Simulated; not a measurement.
**Structure search: one ZrSi₂ candidate**

Theory: DFT PBE, scalar-relativistic, plane waves, PAW. Cutoff 420 eV, Gaussian smearing, Γ-centred meshes. Cell and atoms relax first on a coarse mesh, the cell is then made exact in the group found at 0.06 to 0.08 Å, and last on a converged mesh; the steps can't lower the symmetry of their start. No spin polarisation.

Recipe of this trial structure of ZrSi₂: species swapped into a database cell of YbBi2 (Cmcm, No. 63), with Zr on the Yb sites and Si on the Bi sites. Lengths were set from tabulated atomic sizes, so they are only a guess.

Space group Cmcm (No. 63). a = 3.897 Å, b = 14.013 Å, c = 3.772 Å, α = 90.00°, β = 90.00°, γ = 90.00°
```json
{"atom": "Zr", "site": "4c", "symmetry": "m2m", "x": "0.0000", "y": "0.4018", "z": "0.2500"}
{"atom": "Si", "site": "4c", "symmetry": "m2m", "x": "0.0000", "y": "0.0656", "z": "0.2500"}
{"atom": "Si", "site": "4c", "symmetry": "m2m", "x": "0.5000", "y": "0.2590", "z": "0.2500"}
```

Energies over the elements count from the elements' standard structures at the same level, with no fitted energy shifts.

Problem. Which structure results?

Solution. The symmetry stays Cmcm (No. 63). The volume per atom shrinks by 2.1 %, from 17.2 to 16.8 Å³. The shortest distance goes from 2.63 Å (Si–Si) to 2.42 Å (Si–Si). Conventional cell: a = 3.697 Å, b = 14.798 Å, c = 3.686 Å. Zr has 10 Si at 2.72–2.98 Å; around Si on its first site lie 2 Si at 2.42 Å, 4 Zr at 2.72 Å and 2 Zr at 2.98 Å; around Si on its second site lie 4 Si at 2.61 Å and 4 Zr at 2.82–2.83 Å.

```cif
data_structure
_symmetry_space_group_name_H-M 'Cmcm'
_symmetry_Int_Tables_number 63
_cell_length_a 3.6970
_cell_length_b 14.7985
_cell_length_c 3.6855
_cell_angle_alpha 90.000
_cell_angle_beta 90.000
_cell_angle_gamma 90.000
_cell_volume 201.64
loop_
_atom_site_label
_atom_site_type_symbol
_atom_site_symmetry_multiplicity
_atom_site_Wyckoff_symbol
_atom_site_fract_x
_atom_site_fract_y
_atom_site_fract_z
_atom_site_occupancy
Zr1 Zr 4 c 0.00000 0.39465 0.25000 1
Si1 Si 4 c 0.00000 0.05300 0.25000 1
Si2 Si 4 c 0.50000 0.25002 0.25000 1
```

Problem. Give its energy and gap.

Solution. The energy over the elements is −0.66 eV/atom and the gap on the 8×8×8 mesh of the 6-atom cell is 0 eV (a metal).

Whether it is stable depends on the other phases of the system, which aren't compared here.

The last run used Gaussian smearing of 0.10 eV. A later test with randomly moved atoms came back to the same energy, though modes that don't fit the test's cell weren't probed.

Wall times with 6 atoms in the input, where recorded: PBE single point, 25 s; PBE cell relaxation (2 runs), 22 to 76 s each. They ran on one thread of Arm Neoverse V2. Launch command: `dft run input.yaml --threads 1 --pin off --max-ram 2560MiB --backend cpu --events-out ev --progress --plain --runs-dir out`. Each time covers all that its run computed. The hosts were shared, and the program was a development build.
